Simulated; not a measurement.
Level of theory: DFT PBE, scalar-relativistic, plane waves, PAW, and for the lanthanide a 4f-in-core norm-conserving potential. Settings: cutoff 770 eV, Γ-centred meshes spaced at most about 0.3 Å⁻¹, and about 0.25 Å⁻¹ or finer for metals (2π included), Gaussian smearing. No spin polarisation.

Each guess is relaxed in cell and atoms at zero pressure, on a coarse mesh first where it starts far from rest and then on a converged one. The steps can't lower the symmetry of the start, but it can rise. Energies are static (0 K, no zero-point motion).

Two unrelaxed guesses for Er3RuC:

Guess 1.

```yaml
crystal:
  lattice:
    - [4.67205, 0.00000, 0.00000]
    - [0.00000, 4.67205, 0.00000]
    - [0.00000, 0.00000, 4.74785]
  atoms:
    - { symbol: Er, position: [0.00000, 0.50000, 0.50000] }
    - { symbol: Er, position: [0.50000, 0.00000, 0.50000] }
    - { symbol: Er, position: [0.50000, 0.50000, 0.00000] }
    - { symbol: Ru, position: [0.00000, 0.00000, 0.50000] }
    - { symbol: C, position: [0.50000, 0.50000, 0.50000] }
```

Guess 2.

```yaml
crystal:
  lattice:
    - [4.31005, 0.00000, 0.00000]
    - [0.00000, 4.44908, 0.00000]
    - [0.00000, 0.00000, 4.68377]
  atoms:
    - { symbol: Er, position: [0.00000, 0.50000, 0.50000] }
    - { symbol: Er, position: [0.50000, 0.50000, 0.00000] }
    - { symbol: Er, position: [0.50000, 0.00000, 0.50000] }
    - { symbol: Ru, position: [0.00000, 0.00000, 0.00000] }
    - { symbol: C, position: [0.50000, 0.50000, 0.50000] }
```

Task: Do they relax into the same structure? If not, which is lower?

Result: No. Guess 2 ends lower, by 0.48 eV/atom. Guess 1: P4/mmm at 20.7 Å³/atom → P4/mmm at 24.9 Å³/atom; Guess 2: Pmmm at 18.0 Å³/atom → Pm-3m (antiperovskite type) at 20.9 Å³/atom. Counting Er or Ru atoms around C (for each partner element, those within 1.25 times its shortest distance or 1.15 times the sum of covalent radii, where it is the nearest in units of that sum or under 1.3), the end of guess 1 and the end of guess 2 both have C 6. End of guess 1. Conventional cell: a = 5.156 Å, c = 4.678 Å. Around Er on a site of symmetry mmm lie 2 C at 2.58 Å, 2 Ru at 2.58 Å and 8 Er at 3.48–3.65 Å; Ru has 4 Er at 2.58 Å; around C lie 2 Er at 2.34 Å and 4 Er at 2.58 Å; 1 more site not described. End of guess 2. Conventional cell: a = 4.710 Å. Er is surrounded by 2 C at 2.36 Å, 4 Ru at 3.33 Å and 8 Er at 3.33 Å; Ru has 12 Er at 3.33 Å; around C lie 6 Er at 2.36 Å.

Ends held by symmetry can be saddle points.

The lanthanide is trivalent by construction, without f bands, f moments or other valences.
